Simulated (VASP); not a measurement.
# FeNi₃: energy at fixed spin moment, by functional and volume against the source cell

FeNi₃, Pm-3m (no. 221), 4 atoms in the cell.

| Functional | Volume against the source cell | Cell | Moment at the minimum, by a parabola in the squared moment through the lowest point and its neighbours (muB per cell) | Energy there by the same parabola, against the smallest moment (meV/atom) | Moment left free (muB per cell) |
|---|---|---|---|---|---|
| PBE | 0.97 | volume scaled by 0.97 | 4.76 | -256.5 | 4.77 |
| PBE | 1 | as given | 4.81 | -272.3 | 4.79 |
| LDA | 1 | as given | 4.69 | -224.6 | 4.72 |
| LDA | 1.06 | volume scaled by 1.06 | 4.78 | -252.5 | 4.65 |

Limits: Only the total moment is fixed, so points can lie on different arrangements of the site moments; meshes differ slightly between volumes.

## Input of the first row

INCAR.step1:
```
SYSTEM = FeNi3
PREC = Accurate ; ENCUT = 450
EDIFF = 1E-7 ; NELM = 200
ALGO = Normal ; ISMEAR = 1
SIGMA = 0.1 ; LREAL = .FALSE.
LASPH = .TRUE. ; LMAXMIX = 4
LORBIT = 11 ; LWAVE = .FALSE.
LCHARG = .FALSE. ; GGA = PE
ISPIN = 2 ; ISIF = 2
NUPDOWN = 0.0 ; MAGMOM = 0 0 0 0
```

INCAR.step2, as INCAR.step1 but for:
```
- NUPDOWN = 0.0
- MAGMOM = 0 0 0 0
+ NUPDOWN = 0.86
+ MAGMOM = 0.2156 0.2156 0.2156 0.2156
```

INCAR.step3 to INCAR.step9 change the same tags again: MAGMOM = 0.4312 0.4312 0.4312 0.4312, 0.6469 0.6469 0.6469 0.6469, 0.8625 0.8625 0.8625 0.8625, 1.0781 1.0781 1.0781 1.0781, 1.2938 1.2938 1.2938 1.2938, 1.5094 1.5094 1.5094 1.5094, 1.725 1.725 1.725 1.725; NUPDOWN = 1.72, 2.59, 3.45, 4.31, 5.18, 6.04, 6.9.

INCAR.step10, as INCAR.step9 but for:
```
- NUPDOWN = 6.9
```

KPOINTS:
```
k-points
0
Gamma
  12 12 12
```

POSCAR:
```
FeNi3
1.0
    3.5091894708      0.0000000000      0.0000000000
    0.0000000000      3.5091894708      0.0000000000
    0.0000000000      0.0000000000      3.5091894708
Ni Fe
3 1
Direct
    0.5000000000      0.5000000000      0.0000000000
    0.5000000000      0.0000000000      0.5000000000
    0.0000000000      0.5000000000      0.5000000000
    0.0000000000      0.0000000000      0.0000000000
```

Commands (each step's output is kept before the next begins):
```
cat potpaw_PBE.64/Ni/POTCAR potpaw_PBE.64/Fe/POTCAR > POTCAR
cp INCAR.step1 INCAR
mpirun -np 4 vasp_std > vasp.out
rm WAVECAR CHG
cp INCAR.step2 INCAR
mpirun -np 4 vasp_std > vasp.out
rm WAVECAR CHG
cp INCAR.step3 INCAR
mpirun -np 4 vasp_std > vasp.out
rm WAVECAR CHG
cp INCAR.step4 INCAR
mpirun -np 4 vasp_std > vasp.out
rm WAVECAR CHG
cp INCAR.step5 INCAR
mpirun -np 4 vasp_std > vasp.out
rm WAVECAR CHG
cp INCAR.step6 INCAR
mpirun -np 4 vasp_std > vasp.out
rm WAVECAR CHG
cp INCAR.step7 INCAR
mpirun -np 4 vasp_std > vasp.out
rm WAVECAR CHG
cp INCAR.step8 INCAR
mpirun -np 4 vasp_std > vasp.out
rm WAVECAR CHG
cp INCAR.step9 INCAR
mpirun -np 4 vasp_std > vasp.out
rm WAVECAR CHG
cp INCAR.step10 INCAR
mpirun -np 4 vasp_std > vasp.out
```

VASP 6.6.1 took 185 s on 4 cores (Intel Xeon 6975P-C (Granite Rapids)), a shared host.
